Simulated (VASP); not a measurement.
A run of VASP 6.6.1 is set up as follows.

Contents of INCAR:

```
SYSTEM = HCl
PREC     = Accurate       ! precision mode
ENCUT    = 520            ! plane-wave cutoff, eV
EDIFF    = 1E-6           ! SCF threshold, eV
ISMEAR   = -1             ! smearing method
SIGMA    = 0.02           ! smearing width, eV
LREAL    = .FALSE.        ! projectors in reciprocal space
LASPH    = .TRUE.         ! aspherical terms in the spheres
NELM     = 60             ! most SCF steps
ALGO     = Normal         ! electronic algorithm
ISIF     = 2              ! what is computed and relaxed
LWAVE    = .FALSE.        ! write WAVECAR
LCHARG   = .FALSE.        ! write CHGCAR
GGA      = PE             ! functional
IVDW     = 12             ! dispersion correction
NBANDS   = 36             ! bands
```

The input KPOINTS:

```
regular mesh
0
G
  1 1 1
  0 0 0
```

POSCAR

```
HCl
1.0
    6.5061090000      0.0000000000      0.0000000000
    0.0000000000      6.5061090000      0.0000000000
    0.0000000000      0.0000000000      6.5061090000
Cl H
6 6
Direct
    0.4077398642      1.0187502238      0.0652771111
    0.1309692168      0.7733039825      0.6466691536
    0.8802803642      0.2027479097      0.3878201241
    0.8231033326      0.4459347361      0.9254379230
    0.6081668782      0.6577356758      0.3660405935
    0.4090616988      0.2810435546      0.6403366436
    0.4564171919      0.8614211659      0.1776330523
    0.2196550965      0.8780670597      0.7919479984
    0.9736848860      0.0462027304      0.4474102724
    0.8867204653      0.5453182540      0.7585332493
    0.4741236275      0.5856495795      0.4901854549
    0.5846658886      0.2589258803      0.7433628917
```

Potentials or basis: VASP PAW PBE potentials, release 64 (Cl, H).

Command:

```sh
$ cat potpaw_PBE.64/Cl/POTCAR potpaw_PBE.64/H/POTCAR > POTCAR
$ mpirun -np 1 vasp_gam > vasp.out
```

Estimate the pressure.

0.9 GPa.

Predict the largest force.

1.471 eV/Å.

Forces on the atoms (eV/Å):
```
Cl  -0.339  0.267 -0.272
Cl  -0.071  0.032 -0.327
Cl  -0.586  1.083 -0.492
Cl   0.273  0.329 -0.729
Cl   0.781  0.363 -0.441
Cl   0.282 -0.317  0.357
H    0.077 -0.201  0.218
H    0.131  0.087  0.280
H    0.748 -1.167  0.494
H   -0.237 -0.414  0.842
H   -0.433 -0.350  0.474
H   -0.626  0.286 -0.403
```

Cost: the PBE+D3(BJ) single point behind this (12 atoms in its input) took 9.6 s (wall time) on one MPI rank of Intel Xeon 6975P-C (Granite Rapids). The host was shared with other jobs.
